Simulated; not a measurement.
# SiSbS$_{3}$ (P-3) at 2 levels of theory

One geometry, relaxed with PBE; plane waves with PAW potentials, scalar-relativistic. No spin polarisation. Gaps are the least over mesh and band path; pressure is positive in compression.

```xyz
10
Lattice="6.4918 0.0000 0.0000 -3.2459 5.6220 0.0000 0.0000 0.0000 7.8244" Properties=species:S:1:pos:R:3 pbc="T T T"
Si    0.0000    0.0000    6.6764
Si    0.0000    0.0000    1.1480
Sb    3.2459    1.8740    7.4717
Sb    0.0000    3.7480    0.3527
S     4.4514    0.1174    5.9809
S     1.1219    1.7083    5.9809
S     4.1644    3.7963    5.9809
S    -1.2055    5.5046    1.8436
S    -0.9185    1.8257    1.8436
S     2.1240    3.9137    1.8436
```

```json
{"level": "PBE", "cutoff (eV)": "420", "k mesh": "6×6×4", "gap (eV)": "1.30", "pressure (GPa)": "0.0"}
```

Task: What comes out on the same cell with r2SCAN?

Result:
```tsv
level	cutoff (eV)	k mesh	gap (eV)	pressure (GPa)
r2SCAN	500	6×6×4	1.49	-1.3
```

Spin-orbit coupling matters for the bands of heavy elements and is left out. The cell holds layers, chains or molecules and no dispersion correction was added, so their binding is poorly described.

It was reached by relaxing an invented guess, and it needn't be the stable form of this composition.

Wall time of the runs with 10 atoms in the input, where recorded: PBE cell relaxation (2 runs), 22 to 28 s each; PBE single point, 2.1 min; r2SCAN single point, 3 min. They ran on one thread of AMD EPYC 9R45 (Zen 5). Each time covers all that its run computed. The hosts were shared, and the program was a development build.
